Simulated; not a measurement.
A relaxed cell of AlGa3Sb4 is given with its symmetry left out. The cell was found from a structure generator's guess, not taken from experiment.

These are results of DFT PBE, scalar-relativistic, plane waves, PAW, not measurements. Cutoff 420 eV, Γ-centred mesh, Gaussian smearing, no spin polarisation.

```xyz
8
Lattice="6.2164 0.0000 0.0000 0.0000 6.2164 0.0000 0.0000 0.0000 6.2164" Properties=species:S:1:pos:R:3 pbc="T T T"
Al    3.1082    3.1082    3.1082
Ga    3.1082    0.0000    0.0000
Ga    0.0000    3.1082    0.0000
Ga    0.0000    0.0000    3.1082
Sb    4.6629    4.6629    1.5536
Sb    4.6629    1.5536    4.6629
Sb    1.5536    4.6629    4.6629
Sb    1.5536    1.5536    1.5536
```

Energies over the elements count from the elements' standard structures at the same level, with no fitted energy shifts.

(1) What space group does it have?

(2) How far does it lie from the elements in energy?

(3) Is it a metal?

Answers

(1) P-43m (No. 215), with Al and Ga ordered on zinc blende sites. Conventional cell: a = 6.216 Å. Around Al lie 4 Sb at 2.69 Å; Ga has 4 Sb at 2.69 Å; Sb has 3 Ga at 2.69 Å and 1 Al at 2.69 Å.

(2) −0.17 eV/atom. A negative formation energy is needed for stability but isn't enough: competing phases decide.

(3) It can't be told: by band count a gap of 0.06 eV opens on the 6×6×6 mesh, less than the smearing, so the run treats the cell as a metal.

The last run used a 6×6×6 mesh for its 8-atom cell and Gaussian smearing of 0.10 eV. These runs have no spin–orbit coupling, which can matter for Sb. A later test with randomly moved atoms came back to the same energy, though modes that don't fit the test's cell weren't probed.

Wall time of the runs with 8 atoms in the input, where recorded: PBE single point, 2.9 s; PBE cell relaxation, 15 s. They ran on 4 threads of Intel Xeon Platinum 8259CL (Skylake/Cascade Lake). Launch command: `dft run input.yaml --threads 4 --pin off --max-ram 8192MiB --backend cpu --events-out ev --progress --plain --runs-dir out`. The times give a sense of scale, and aren't a controlled comparison. The hosts were shared with other jobs. The program was a development build.
